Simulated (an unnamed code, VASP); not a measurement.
**Two plane-wave programs on Fe**

INCAR

```
PREC     = Accurate       # precision mode
ENCUT    = 520            # plane-wave cutoff, eV
EDIFF    = 1E-7           # SCF threshold, eV
ISMEAR   = 1              # smearing method
SIGMA    = 0.03           # smearing width, eV
LREAL    = False          # projectors in reciprocal space
LASPH    = True           # aspherical terms in the spheres
NELM     = 100            # most SCF steps
ALGO     = Normal         # electronic algorithm
ISIF     = 2              # what is computed and relaxed
LWAVE    = False          # write WAVECAR
LCHARG   = False          # write CHGCAR
GGA      = PE             # functional
NBANDS   = 10             # bands
```

File KPOINTS:

```
regular mesh
0
Gamma
  16 16 16
```

File POSCAR:

```
Fe
1.0
   -1.3807996972      1.3807996972      1.3807996972
    1.3807996972     -1.3807996972      1.3807996972
    1.3807996972      1.3807996972     -1.3807996972
Fe
1
Direct
    0.0000000000      0.0000000000      0.0000000000
```

Input for the unnamed code:

```yaml
crystal:
  lattice:
    - [-1.3807996972, 1.3807996972, 1.3807996972]
    - [1.3807996972, -1.3807996972, 1.3807996972]
    - [1.3807996972, 1.3807996972, -1.3807996972]
  atoms:
    - { symbol: Fe, position: [0.0, 0.0, 0.0] }
hamiltonian:
  xc: pbe
  pseudopotentials:
    kind: paw
    paw:
      Fe: "pseudopotentials/Fe.paw"
basis:
  ecutwfc: 420
  fft_grid_basis: typed
kpoints:
  mp_grid: { grid: [16, 16, 16], shift: [0, 0, 0] }
magnetization:
  spin_polarized: false
scf:
  occupations: { method: methfessel_paxton, width: 0.03 }
  lower_state_search: "off"
output:
  stress: true
```

Alike in both runs: task single point; functional PBE; k mesh 16 × 16 × 16; occupations methfessel-paxton of order 1, width 0.03 eV; no spin polarisation.

|  | VASP | unnamed code |
| --- | --- | --- |
| version | VASP 6.6.1 | unnamed code |
| potentials or method | VASP PAW PBE potentials, release 64 (Fe) | plane waves (420 eV) with PAW, scalar-relativistic |
| plane-wave cutoff (eV) | 520 | 420 |
| valence electrons in the cell | 8 | 16 |

|  | VASP | unnamed code | unnamed code less VASP |
| --- | --- | --- | --- |
| pressure (GPa) | -1.7 | -1.1 | +0.57 |

The two sets of potentials don't hold the same shells in valence.

Caveats: the run has no spin polarisation. Spin polarisation is off, so any magnetic state and its effect on volume and gap are missing.

Time and hardware:

- unnamed code: 2.4 s of wall time on 1 thread of an Intel Xeon Platinum 8259CL (Skylake/Cascade Lake), started by `dft run input.yaml --threads 1 --pin off --max-ram 3584MiB --backend cpu --events-out ev --progress --plain --runs-dir out`.

Each time is that of a single run on a host shared with other jobs, which can slow it. A run may also have computed things that aren't shown. The unnamed code was a development build. These times show the scale of the cost.
